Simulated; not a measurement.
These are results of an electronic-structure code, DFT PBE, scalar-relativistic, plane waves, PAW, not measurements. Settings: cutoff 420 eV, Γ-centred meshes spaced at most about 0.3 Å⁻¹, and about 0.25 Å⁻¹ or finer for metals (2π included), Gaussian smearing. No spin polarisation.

Each guess is relaxed in cell and atoms at zero pressure, on a coarse mesh first where it starts far from rest and then on a converged one. The steps can't lower the symmetry of the start, but it can rise. Energies are static (0 K, no zero-point motion).

Two unrelaxed guesses for Lu3Pt2:

A.

```cif
data_structure
_symmetry_space_group_name_H-M 'R-3m:H'
_symmetry_Int_Tables_number 166
_cell_length_a 7.3519
_cell_length_b 7.3519
_cell_length_c 8.7857
_cell_angle_alpha 90.000
_cell_angle_beta 90.000
_cell_angle_gamma 120.000
_cell_volume 411.25
loop_
_atom_site_label
_atom_site_type_symbol
_atom_site_symmetry_multiplicity
_atom_site_Wyckoff_symbol
_atom_site_fract_x
_atom_site_fract_y
_atom_site_fract_z
_atom_site_occupancy
Lu1 Lu 9 d 0.83333 0.16667 0.16667 1
Pt1 Pt 6 c 0.00000 0.00000 0.81876 1
```

B.

```cif
data_structure
_symmetry_space_group_name_H-M 'P6mm'
_symmetry_Int_Tables_number 183
_cell_length_a 5.0933
_cell_length_b 5.0933
_cell_length_c 4.3690
_cell_angle_alpha 90.000
_cell_angle_beta 90.000
_cell_angle_gamma 120.000
_cell_volume 98.16
loop_
_atom_site_label
_atom_site_type_symbol
_atom_site_symmetry_multiplicity
_atom_site_Wyckoff_symbol
_atom_site_fract_x
_atom_site_fract_y
_atom_site_fract_z
_atom_site_occupancy
Lu1 Lu 3 c 0.50000 0.00000 0.18793 1
Pt1 Pt 2 b 0.33333 0.66667 0.57892 1
```

Question: Where do they end, and which end is lower?

Answer: B ends lower, by 0.41 eV/atom. A: R-3m at 27.4 Å³/atom → R-3m at 26.8 Å³/atom; B: P6mm at 19.6 Å³/atom → P6/mmm at 34.8 Å³/atom. Counting all near atoms (those within 1.25 times the shortest distance at each site; a plus sign parts nearer from farther groups), the end of A has Lu 2+4, Pt 5 and the end of B has Lu 4, Pt 6. End of A. Conventional cell: a = 9.408 Å, c = 5.253 Å. Lu has 2 Pt at 2.76 Å, 4 Lu at 3.23 Å and 2 Pt at 3.51 Å; Pt is surrounded by 2 Pt at 2.56–2.69 Å, 3 Lu at 2.76 Å and 3 Lu at 3.51 Å. End of B. Conventional cell: a = 7.413 Å, c = 3.657 Å. Lu is surrounded by 4 Pt at 2.81 Å and 6 Lu at 3.66–3.71 Å; Pt is surrounded by 6 Lu at 2.81 Å.

Ends held by symmetry can be saddle points. Neither end is the lowest form computed: that has space group P-3m1 (No. 164) and lies 0.47 eV/atom below the better end. These runs have no spin–orbit coupling, which can matter for Pt. Some candidate types were left out of the draw beforehand, so a known form may be missing.
